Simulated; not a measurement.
The cell is an ordered 8-atom cell of Al3BAs4 on the zincblende lattice (P-4m2); cell and atoms were relaxed with r2SCAN. The symmetry is P-4m2 (No. 115, tetragonal); a = 3.835 Å, c = 11.155 Å in the conventional setting, 20.50 Å³ an atom. Around B lie 4 As at 2.23 Å; around As lie 2 B at 2.23 Å and 2 Al at 2.43 Å; around Al lie 4 As at 2.42–2.43 Å; around As lie 4 Al at 2.42 Å; around Al lie 4 As at 2.42 Å.

3 runs of a plane-wave code on this cell differ in the functional (and in the settings that go with it). Levels are in eV from each run's valence top; v1 is the last filled band, c1 the first empty one.

Run A, mean stress 0.0 GPa (compression positive):
```
point     v4     v3     v2     v1    c1    c2
    Γ  -1.31  -0.23   0.00   0.00  1.21  1.21
    X  -1.28  -0.89  -0.86  -0.80  1.28  2.66
    M  -3.01  -2.90  -2.90  -2.63  1.45  1.45
    Z  -0.88  -0.88  -0.33  -0.33  1.27  1.35
    R  -2.08  -0.87  -0.87  -0.82  1.69  3.40
    A  -3.37  -3.12  -3.12  -3.08  2.21  2.21
```

Run B, mean stress 0.0 GPa (compression positive):
```
point     v4     v3     v2     v1    c1    c2
    Γ  -1.37  -0.20   0.00   0.00  1.60  1.66
    X  -1.31  -0.94  -0.90  -0.85  1.73  2.97
    M  -3.14  -3.02  -3.02  -2.77  1.75  1.75
    Z  -0.91  -0.91  -0.35  -0.35  1.68  1.78
    R  -2.16  -0.91  -0.90  -0.88  2.21  3.74
    A  -3.53  -3.25  -3.25  -3.24  2.53  2.53
```

Run C, mean stress -0.1 GPa (compression positive):
```
point     v4     v3     v2     v1    c1    c2
    Γ  -1.40  -0.18   0.00   0.00  2.28  2.35
    X  -1.32  -0.96  -0.92  -0.87  2.41  3.64
    M  -3.18  -3.05  -3.05  -2.80  2.42  2.42
    Z  -0.92  -0.92  -0.36  -0.36  2.36  2.47
    R  -2.19  -0.93  -0.92  -0.89  2.90  4.43
    A  -3.58  -3.29  -3.29  -3.29  3.21  3.21
```

Q: Match the runs to r2SCAN, HSE06, PBE0.

A: A is r2SCAN, B is HSE06, C is PBE0. In order of the gap: r2SCAN 1.20, HSE06 1.60, PBE0 2.28 eV.

Note: simulated data, non-magnetic, for a generated structure that need not be the stable one.

Spin-orbit coupling is left out.

The stress of a hybrid is loosely converged in these runs.

The meshes of the hybrids are coarse, so their gaps aren't converged to the digits shown.

Wall-clock times with 8 atoms in the input: r2SCAN single point, 11 s; PBE band structure, 12 s; PBE relaxation, 31 s; r2SCAN relaxation, 31 s; HSE06 single point, 91 s; PBE0 single point, 95 s. They ran on 4 threads of Arm Neoverse V2. Launch command: `dft run input.yaml --threads 4 --pin off --max-ram 6451MiB --backend cpu --events-out ev --progress --plain --runs-dir out`. The times give a sense of scale, and aren't a controlled comparison. The hosts were shared, and the program was a development build.
